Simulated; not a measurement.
The elements of this relaxed trial crystal are hidden behind letters.

```
lattice vectors (Å)
   0.0000    2.6090    2.6090
   2.6090    0.0000    2.6090
   2.6090    2.6090    0.0000
fractional positions
X 0.0000 0.0000 0.0000
Z 0.5000 0.5000 0.5000
```

Computed with DFT PBE, scalar-relativistic, plane waves, PAW, and for the lanthanide a 4f-in-core norm-conserving potential. The final run on the 2-atom cell used 660 eV, a Γ-centred 18×18×18 mesh, 0.10 eV smearing and no spin polarisation.

```
Space group                                 : Fm-3m (No. 225)
Conventional cell                           : a = 5.218 Å
Volume per atom                             : 17.76 Å³
Density                                     : 7.24 g/cm³
Formation energy                            : −1.25 eV/atom
Gap on the 18×18×18 mesh of the 2-atom cell : 0 eV (the bands overlap slightly)
```

Energies are uncorrected and count from the elements' standard states at the same level.

Task: X is a lanthanide and Z is a p-block element of period 2. Which elements are they?

Result: X = Pr, Z = N, so the formula is PrN, here in the rock salt type. Density times volume gives a mean mass of 7.24 × 17.76/1.6605 = 77.4 u per atom, and this set has 77.5 u. Pr has 6 N at 2.61 Å; N is surrounded by 6 Pr at 2.61 Å. Other sets within the hints have nearly the same mass, so mass alone doesn't settle it; this one was computed.

The zero gap may come from the functional, which often closes small gaps. Symmetry constrained the relaxation, so the result can be a saddle point.

The lanthanide is trivalent by construction, without f bands, f moments or other valences. The reference runs of the other elements, and any phases without the lanthanide, used 420 eV, which shifts energies against them by under 10 meV/atom. The lanthanide's reference is the lowest of its hcp, dhcp and fcc cells.

Wall times with 2 atoms in the input, where recorded: PBE single point, 1.2 s; PBE cell relaxation, 53 s. They ran on one thread of AMD EPYC 7R43 (Zen 3). Launch command: `dft run input.yaml --threads 1 --pin off --max-ram 2560MiB --backend cpu --events-out ev --progress --plain --runs-dir out`. The times give a sense of scale, and aren't a controlled comparison. The hosts were shared with other jobs. The program was a development build.
